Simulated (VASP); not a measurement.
Write the native input for VASP 6.6.1 that does the following.

* Task: relaxation of the atoms
* Functional: PBE
* Potentials or basis: VASP PAW PBE potentials, release 64 (Si, C, H)
* Cutoff: 520 eV
* k mesh: 6 × 6 × 1
* Occupations: fermi-dirac, width 0.05 eV
* Spin: no spin polarisation
* Further INCAR settings: ALGO = Normal; EDIFF = 1e-06; IBRION = 2; EDIFFG = -0.02; NSW = 60

The structure of Si3H3C lies in POSCAR:

```
Si3H3C
1.0
    3.8402970000      0.0000000000      0.0000000000
   -1.9201480000      3.3257950000      0.0000000000
    0.0000000000      0.0000000000     23.6350760000
Si C H
6 2 6
Direct
    0.0000000000      0.0000000000      0.3496660000
    0.6666670000      0.3333330000      0.3833440000
    0.6666670000      0.3333330000      0.4831580000
    0.3333330000      0.6666670000      0.5168420000
    0.3333330000      0.6666670000      0.6166560000
    0.0000000000      0.0000000000      0.6503350000
    0.0000000000      0.0000000000      0.7312120000
    0.0000000000      0.0000000000      0.2687880000
    0.2887551100      0.2353958700      0.7479600000
    0.7646048900      0.0533604100      0.7479600000
    0.9466396000      0.7112444600      0.7479600000
    0.0533592600      0.2887551400      0.2520400000
    0.7112448900      0.7646041300      0.2520400000
    0.2353951100      0.9466395900      0.2520400000
```

The cell was built by a generator and needn't be a form met in nature.

One way to write it, as run:

INCAR

```
SYSTEM = Si3H3C
PREC = Accurate ; ENCUT = 520
EDIFF = 1E-6 ; ISMEAR = -1
SIGMA = 0.05 ; LREAL = .False.
LASPH = .True. ; NELM = 80
ALGO = Normal ; ISIF = 2
LWAVE = .False. ; LCHARG = .False.
GGA = PE ; IBRION = 2
NSW = 60 ; EDIFFG = -0.02
```

KPOINTS

```
Automatic mesh
0
Gamma
  6 6 1
  0 0 0
```

Potentials or basis: VASP PAW PBE potentials, release 64 (Si, C, H).

The run is started by

```sh
$ cat potpaw_PBE.64/Si/POTCAR potpaw_PBE.64/C/POTCAR potpaw_PBE.64/H/POTCAR > POTCAR
$ mpirun -np 8 vasp_std > vasp.out
```

Results of the run:

- Energy gained by relaxing: 0.1 meV/atom
- Ionic steps: 4
- Largest force after relaxing: 0.009 eV/Å
- Band gap on the k mesh: 1.04 eV, indirect (least direct gap 1.64 eV)

Wall time 27 s on 8 MPI ranks on Intel(R) Xeon(R) Platinum 8559C (Emerald Rapids), on a shared host, peak memory 0.19 GiB a rank.
